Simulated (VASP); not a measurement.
The system is GaF.

```
Ga F
1.0
     0.00000    2.57696    2.57696
     2.57696    0.00000    2.57696
     2.57696    2.57696    0.00000
Ga F
1 1
Direct
  0.25000 0.25000 0.25000
  0.00000 0.00000 0.00000
```

The cell was built by a generator and needn't be a form met in nature.

- Program: VASP 6.6.1
- Task: relaxation of cell and atoms
- Functional: revPBE
- Dispersion: D4
- Potentials or basis: VASP PAW PBE potentials, release 64 (Ga_d, F)
- Cutoff: 600 eV
- k mesh: 9 × 9 × 9
- Occupations: fermi-dirac, width 0.05 eV
- Spin: no spin polarisation

At the start: pressure 13.5 GPa; volume 17.11 Å³/atom.

Q: Where does the relaxation end?

A: Over 8 steps the energy falls by 314.5 meV/atom and the volume is 22.53 Å³/atom (+31.7 %); space group F-43m (No. 216, to 0.05 Å).

The path:
| step | energy change (eV) | largest force (eV/Å) | pressure (GPa) | volume (Å³) |
| --- | --- | --- | --- | --- |
| 1 | 0.0000 | 0.0000 | 13.52 | 34.23 |
| 2 | -0.5676 | 0.0000 | 9.04 | 41.89 |
| 3 | 0.3113 | 0.0000 | -10.48 | 71.56 |
| 4 | -0.5881 | 0.0000 | -1.35 | 50.68 |
| 5 | -0.5999 | 0.0000 | -1.41 | 49.27 |
| 6 | -0.6284 | 0.0000 | -0.42 | 45.48 |
| 7 | -0.6272 | 0.0000 | 0.85 | 44.28 |
| 8 | -0.6290 | 0.0000 | -0.07 | 45.07 |

Final structure:
```yaml
crystal:
  lattice:
    - [0.00000, 2.82455, 2.82455]
    - [2.82455, 0.00000, 2.82455]
    - [2.82455, 2.82455, 0.00000]
  atoms:
    - { symbol: Ga, position: [0.25000, 0.25000, 0.25000] }
    - { symbol: F, position: [0.00000, 0.00000, 0.00000] }
```

Caveat: the volume moved by over 15 % at a fixed basis, so the end points are rough; the PAW data sets were made with another functional, which shifts forces and pressure a little.

Cost: the revPBE+D4 cell relaxation behind this (2 atoms in its input) took 2.9 min on one MPI rank of AMD EPYC 7R13 (Zen 3). Launch command: `mpirun -np 1 vasp_std > vasp.out`. The host was shared with other jobs.
